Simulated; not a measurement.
CaY₃Os under compression: one row to predict

It was reached by relaxing an invented guess, and it needn't be the stable form of this composition.

Level of theory: DFT PBE, scalar-relativistic, plane waves, PAW. The final run on the 10-atom cell used 420 eV, a Γ-centred 6×6×6 mesh, 0.10 eV smearing and no spin polarisation.

Space group P6_3/mmc (No. 194). a = 7.708 Å, b = 7.708 Å, c = 6.161 Å, α = 90.00°, β = 90.00°, γ = 120.00°
```
atom  site  symmetry       x       y       z
  Ca    2d      -6m2  0.6667  0.3333  0.2500
   Y    6h       mm2  0.1701  0.8299  0.2500
  Os    2a      -3m. 0.0000  0.0000  0.5000
```

The cell was set to several volumes, with shape and atoms relaxed at each where symmetry leaves them free. Pressure is positive in compression, and energies count from the lowest row. No row has a gap on its mesh.

```tsv
row	V (Å³/atom)	P (GPa)	ΔE (meV/atom)
1	27.900	5.65	60.2
2	28.851	3.89	32.0
3	29.802	?	?
4	30.753	1.09	3.2
5	31.704	-0.01	0.0
6	32.655	-0.95	2.9
7	33.607	-1.73	10.8
8	34.875	-2.56	27.7
```

Task: Find B = −V·ΔP/ΔV from rows 4 and 6 and from rows 1 and 2, and from the two its slope B′ and its value B0 at zero pressure.

Result: Rows 4 and 6 give −(30.753 + 32.655)/2 × (-0.95 − (1.09))/(32.655 − 30.753) = 34.0 GPa at a mean pressure of 0.07 GPa. Rows 1 and 2 give −(27.900 + 28.851)/2 × (3.89 − (5.65))/(28.851 − 27.900) = 52.5 GPa at a mean pressure of 4.77 GPa. So B′ = (52.5 − 34.0)/(4.77 − (0.07)) = 3.94 and B0 = 34.0 − 3.94 × (0.07) = 33.7 GPa. A third-order Birch–Murnaghan fit to all the energies gives B0 = 33.4 GPa and B′ = 4.4.

Task: Estimate the pressure and energy of row 3.

Result: From row 5, V0 = 31.704 × (1 + (-0.01)/33.7) = 31.695 Å³/atom. Murnaghan's form P = (B0/B′)·[(V0/V)^B′ − 1] gives (33.7/3.94) × [(31.695/29.802)^3.94 − 1] = 2.35 GPa; the computed pressure is 2.38 GPa, so the estimate is off by -0.03 GPa. The work of compression from row 4, with the mean of the two pressures, gives ΔE = 3.2 + (2.35 + 1.09)/2 × (30.753 − 29.802)/160.2 × 1000 = 13.4 meV/atom (1 eV/Å³ = 160.2 GPa); the computed value is 13.5 meV/atom.

Spin–orbit coupling, which can matter for Os, is left out. All volumes keep the k mesh of the relaxed cell. A later test with randomly moved atoms came back to the same energy, though modes that don't fit the test's cell weren't probed.

Wall-clock times with 10 atoms in the input, where recorded: PBE cell relaxation (2 runs), 78 s to 2.8 min each; PBE fixed-volume relaxation (7 runs), 2.7 to 3.5 min each. They ran on one thread of Arm Neoverse V1. Launch command: `dft run input.yaml --threads 1 --pin off --max-ram 2560MiB --backend cpu --events-out ev --progress --plain --runs-dir out`. Each time covers all that its run computed. The hosts were shared, and the program was a development build.
